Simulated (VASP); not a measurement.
# SiO2 in VASP: a series of runs

The runs below take SiO2 through single point, with PBEsol.

Everything below comes from runs of VASP 6.6.1. Logs are shortened: lines on timing, memory, paths and dates and some standing lists are left out, and cuts for length are marked.

### 1 The slab as given

The cell holds a slab with vacuum, 3 atoms: a = 2.679 Å, b = 2.679 Å, c = 27.624 Å, α = 90.00°, β = 90.00°, γ = 120.00°.

The cell was built by a generator and needn't be a form met in nature.

### 2 Single point, PBEsol

File INCAR:

```
SYSTEM = SiO2
PREC = Accurate
ENCUT = 520
EDIFF = 1E-6
ISMEAR = 0
SIGMA = 0.02
LREAL = .FALSE.
LASPH = .TRUE.
NELM = 100
ALGO = Normal
ISIF = 2
LWAVE = .FALSE.
LCHARG = .TRUE.
LDIPOL = .TRUE.
IDIPOL = 3
DIPOL = 0.5 0.5 0.326
GGA = PS
LELF = .TRUE.
LVHAR = .TRUE.
LVACPOTAV = .TRUE.
NBANDS = 15
```

File KPOINTS:

```
regular mesh
0
G
  12 12 1
  0 0 0
```

File POSCAR:

```
SiO2
1.0
    2.6785336944     -0.0000003331      0.0000000000
   -1.3392665587      2.3196783908      0.0000000000
    0.0000000000      0.0000000000     27.6240575200
Si O
1 2
Direct
    0.3333333333      0.6666666667      0.3258029706
    0.6666666667      0.3333333333      0.3588350001
    0.0000000000      0.0000000000      0.2927709411
```

Potentials or basis: VASP PAW PBE potentials, release 64 (Si, O).

The run is started by

```sh
cat potpaw_PBE.64/Si/POTCAR potpaw_PBE.64/O/POTCAR > POTCAR
mpirun -np 1 vasp_std > vasp.out
```

OUTCAR:

```text
SYSTEM = SiO2
   PREC = Accurate
   ENCUT = 520
   EDIFF = 1E-6
   ISMEAR = 0
   LREAL = .FALSE.
   LASPH = .TRUE.
   NELM = 100
   ISIF = 2
   GGA = PS

 ion  position               nearest neighbor table
   1  0.333  0.667  0.326-   3 1.80   2 1.80   2 1.80   3 1.80   3 1.80   2 1.80
   2  0.667  0.333  0.359-   1 1.80   1 1.80   1 1.80
   3  0.000  0.000  0.293-   1 1.80   1 1.80   1 1.80

  LATTYP: Found a hexagonal cell.
 ALAT       =     2.6785336944
 C/A-ratio  =    10.3131267595

  Lattice vectors:

 A1 = (   2.6785336944,  -0.0000003331,   0.0000000000)
 A2 = (  -1.3392665587,   2.3196783908,   0.0000000000)
 A3 = (   0.0000000000,   0.0000000000,  27.6240575200)

Analysis of symmetry for initial positions (statically):
=====================================================================
 Subroutine PRICEL returns:
 Original cell was already a primitive cell.

 Routine SETGRP: Setting up the symmetry group for a
 hexagonal supercell.

 Subroutine GETGRP returns: Found 12 space group operations
 (whereof  6 operations were pure point group operations)
 out of a pool of 24 trial point group operations.

The static configuration has the point symmetry C_3v.
 The point group associated with its full space group is D_3d.

Analysis of symmetry for dynamics (positions and initial velocities):
=====================================================================
 Subroutine PRICEL returns:
 Original cell was already a primitive cell.

 Routine SETGRP: Setting up the symmetry group for a
 hexagonal supercell.

 Subroutine GETGRP returns: Found 12 space group operations
 (whereof  6 operations were pure point group operations)
 out of a pool of 24 trial point group operations.

The dynamic configuration has the point symmetry C_3v.
 The point group associated with its full space group is D_3d.

 Subroutine INISYM returns: Found 12 space group operations
 (whereof  6 operations are pure point group operations),
 and found     1 'primitive' translations

----------------------------------------------------------------------------------------

                                     Primitive cell

  volume of cell :     171.6376

  direct lattice vectors                    reciprocal lattice vectors
     2.678533694 -0.000000333  0.000000000     0.373338620  0.215547091  0.000000000
    -1.339266559  2.319678391  0.000000000     0.000000054  0.431094274  0.000000000
     0.000000000  0.000000000 27.624057520     0.000000000  0.000000000  0.036200330

  length of vectors
     2.678533694  2.678533694 27.624057520     0.431094274  0.431094274  0.036200330

  position of ions in fractional coordinates (direct lattice)
     0.333333333  0.666666667  0.325802971
     0.666666667  0.333333333  0.358835000
     0.000000000  0.000000000  0.292770941
[... 95 lines left out ...]
  Thomas-Fermi vector in A             =   1.837141
   LORBIT       =      0    0 simple, 1 ext, 2 COOP (PROOUT), +10 PAW based schemes
   GGA     = PS    functional components
   LHFCALC =     F    Hartree Fock is set to
   AEXX    =    0.0000 exact exchange contribution
   IVDW    =     0    specifies the selected vdW correction
   LEPSILON=     F    determine dielectric tensor
   LRPA    =     F    only Hartree local field effects (RPA)
 non-spin polarized calculation
 Gauss-broadening in eV      SIGMA  =   0.02
  energy-cutoff  :      520.00
  volume of cell :      171.64
 maximum number of plane-waves:      4685
 NGX is ok and might be reduce to    20
   NGX =  9   NGY =  9   NGZ =103

 dipolmoment           0.000000      0.000000     -0.000033 electrons x Angstroem

 number of electron      15.9999999 magnetization

 dipolmoment           0.000000      0.000000      0.000002 electrons x Angstroem

 Free energy of the ion-electron system (eV)
  ---------------------------------------------------
  ext. energy  EPLUGINS =         0.00000000
  ---------------------------------------------------
  free energy    TOTEN  =       -23.97644170 eV

  energy without entropy =      -23.97644170  energy(sigma->0) =      -23.97644170

 E-fermi :  -6.7241     XC(G=0):  -2.1180

 val. band max:       -6.9069389237   @ k =   0.1667   0.1667   0.0000
 cond. band min:      -0.0827029405   @ k =   0.0000   0.0000   0.0000
 fundamental gap:      6.8242359832
 Fermi energy:        -6.7241325492

 k-point     1 :       0.0000    0.0000    0.0000
  band No.  band energies     occupation
      1     -28.0767      2.00000
      2     -24.1817      2.00000
      3     -11.4361      2.00000
      4      -8.8830      2.00000
      5      -8.8830      2.00000
      6      -7.7708      2.00000
      7      -7.7708      2.00000
      8      -7.5240      2.00000
      9      -0.0827      0.00000
     10       1.5801      0.00000
     11       1.9715      0.00000
     12       2.0439      0.00000
     13       2.3276      0.00000
     14       2.5987      0.00000
[... 311 lines left out ...]
      2     -24.3580      2.00000
      3     -14.6983      2.00000
      4     -12.5502      2.00000
      5     -12.5502      2.00000
      6     -10.9174      2.00000
      7      -7.5239      2.00000
      8      -7.5239      2.00000
      9       3.9164      0.00000
     10       7.1328      0.00000
     11       7.1632      0.00000
     12       7.1632      0.00000
     13       7.3171      0.00000
     14       8.7669      0.00000
     15       8.7670      0.00000

------------------------ aborting loop because EDIFF is reached ----------------------------------------

  FORCE on cell =-STRESS in cart. coord.  units (eV):
  Direction    XX          YY          ZZ          XY          YZ          ZX
  --------------------------------------------------------------------------------------
  -------------------------------------------------------------------------------------
  Total        0.2401854      0.2401854      0.0078605      0.0000000     -0.0000000      0.0000000
  in kB        2.2420477      2.2420477      0.0733748      0.0000000     -0.0000000      0.0000000
  external PRESSURE =       1.5191568 kB  Pullay stress =       0.0000000 kB

 VOLUME and BASIS-vectors are now :
 -----------------------------------------------------------------------------
  energy-cutoff  :      520.00
  volume of cell :      171.64
      direct lattice vectors                 reciprocal lattice vectors
     2.678533694 -0.000000333  0.000000000     0.373338620  0.215547091  0.000000000
    -1.339266559  2.319678391  0.000000000     0.000000054  0.431094274  0.000000000
     0.000000000  0.000000000 27.624057520     0.000000000  0.000000000  0.036200330

 POSITION                                       TOTAL-FORCE (eV/Angst)
 -----------------------------------------------------------------------------------
      0.00000      1.54645      9.00000         0.000000      0.000000      0.000000
      1.33927      0.77323      9.91248         0.000000     -0.000000      0.034595
      0.00000      0.00000      8.08752        -0.000000      0.000000     -0.034595
 -----------------------------------------------------------------------------------
    total drift:                                0.000001     -0.000000     -0.000089

  FREE ENERGIE OF THE ION-ELECTRON SYSTEM (eV)
  ---------------------------------------------------
  free  energy   TOTEN  =       -23.9764417009 eV

  energy  without entropy=      -23.9764417009  energy(sigma->0) =      -23.97644170

 vacuum level on the upper side and lower side of the slab         2.132         2.132
```

It took 86 s on 1 thread of Intel Xeon Platinum 8259CL at 2.50GHz (Skylake/Cascade Lake), shared host; peak memory 0.28 GiB.

What came out:

* Free energy: -23.9764 eV
* Largest force: 0.035 eV/Å
* Band gap on the k mesh: 6.82 eV, indirect (least direct gap 7.44 eV)
* Ionisation potential of the upper face: 9.04 eV

Forces on the atoms (eV/Å):
```
Si   0.000  0.000  0.000
O    0.000  0.000  0.035
O    0.000  0.000 -0.035
```

Levels at points of the mesh, in eV from the valence-band top:
| k point | band 5 | band 6 | band 7 | band 8 | band 9 | band 10 | band 11 | band 12 |
| --- | --- | --- | --- | --- | --- | --- | --- | --- |
| (0.00, 0.00, 0.00) | -1.98 | -0.86 | -0.86 | -0.62 | 6.82 | 8.49 | 8.88 | 8.95 |
| (0.50, 0.00, 0.00) | -3.77 | -1.64 | -1.31 | -0.84 | 8.12 | 10.48 | 12.71 | 14.76 |

Caveat: the PAW data sets were made with another functional, which shifts forces and pressure a little.

### 3 Single point, PBEsol

File INCAR:

```
PREC     = Accurate       # precision mode
ENCUT    = 520            # plane-wave cutoff, eV
EDIFF    = 1E-6           # SCF threshold, eV
ISMEAR   = 0              # smearing method
SIGMA    = 0.02           # smearing width, eV
LREAL    = False          # projectors in reciprocal space
LASPH    = True           # aspherical terms in the spheres
NELM     = 100            # most SCF steps
ALGO     = Fast           # electronic algorithm
ISIF     = 2              # what is computed and relaxed
LWAVE    = False          # write WAVECAR
LCHARG   = True           # write CHGCAR
LDIPOL   = True         
IDIPOL   = 3            
DIPOL    = 0.5 0.5 0.326
GGA      = PS             # functional
LELF     = True           # ELF
LVHAR    = True         
LVACPOTAV= True         
NBANDS   = 15             # bands
```

File KPOINTS:

```
Automatic mesh
0
Gamma
  12 12 1
```

POSCAR is that of step 2.

Potentials or basis: VASP PAW PBE potentials, release 64 (Si, O).

The run is started by

```sh
cat potpaw_PBE.64/Si/POTCAR potpaw_PBE.64/O/POTCAR > POTCAR
mpirun -np 1 vasp_std > vasp.out
```

Run time: 1.7 min. Hardware: 1 thread of Intel Xeon Platinum 8259CL at 2.50GHz (Skylake/Cascade Lake), shared host; peak memory 0.27 GiB.

Results (log left out):

```
Free energy                            : -23.9764 eV
Largest force                          : 0.035 eV/Å
Band gap on the k mesh                 : 6.82 eV, indirect (least direct gap 7.44 eV)
Ionisation potential of the upper face : 9.04 eV
```

Forces on the atoms (eV/Å):
```
Si   0.000  0.000  0.000
O    0.000  0.000  0.035
O    0.000  0.000 -0.035
```

Levels at points of the mesh, in eV from the valence-band top:
```tsv
k point	band 5	band 6	band 7	band 8	band 9	band 10	band 11	band 12
(0.00, 0.00, 0.00)	-1.98	-0.86	-0.86	-0.62	6.82	8.49	8.88	8.95
(0.50, 0.00, 0.00)	-3.77	-1.64	-1.31	-0.84	8.12	10.48	12.71	14.76
```

Caveat: the PAW data sets were made with another functional, which shifts forces and pressure a little. A hybrid or GW would open this gap; PBEsol tends to underestimate it.
